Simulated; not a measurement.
2 distorted cells of O, built from the hexagonal diamond structure. PBE, full-potential LAPW, scalar-relativistic, point nucleus. k-points 3×3×2 (shift 0.0, 0.0, 0.5 mesh steps), Fermi–Dirac smearing of 0.15 eV. The mesh is coarse, so the numbers hold for this sampling and aren't converged over the zone. In metals such a mesh can move stress, forces and moments by their own size. Spin-restricted.

Task: Rank the cells by free energy an atom on this mesh, lowest first.
A.
12.65 Å³ an atom
```
CELL_PARAMETERS angstrom
3.29300 -0.06411 0.05901
-1.70202 2.93992 -0.02675
0.09636 0.00519 5.28821
ATOMIC_POSITIONS crystal
O 0.37070 0.29441 0.53631
O 0.71864 0.98038 0.03939
O 0.39886 0.31873 0.98715
O 0.65586 0.94455 0.39900
```
B.
10.75 Å³ an atom
```
CELL_PARAMETERS angstrom
3.06559 -0.18626 0.02291
-1.69410 2.85076 -0.00091
0.03741 0.01988 5.10569
ATOMIC_POSITIONS crystal
O 0.87155 0.67294 0.52532
O 0.39303 0.45888 0.07008
O 0.07296 0.78148 0.93713
O 0.41115 0.44805 0.43404
```

Result: B (lowest), A (+0.81 eV an atom).

From the lowest up, pressure and r.m.s. force: 2.4 GPa, 3.65 eV/Å; -12.8 GPa, 1.36 eV/Å.
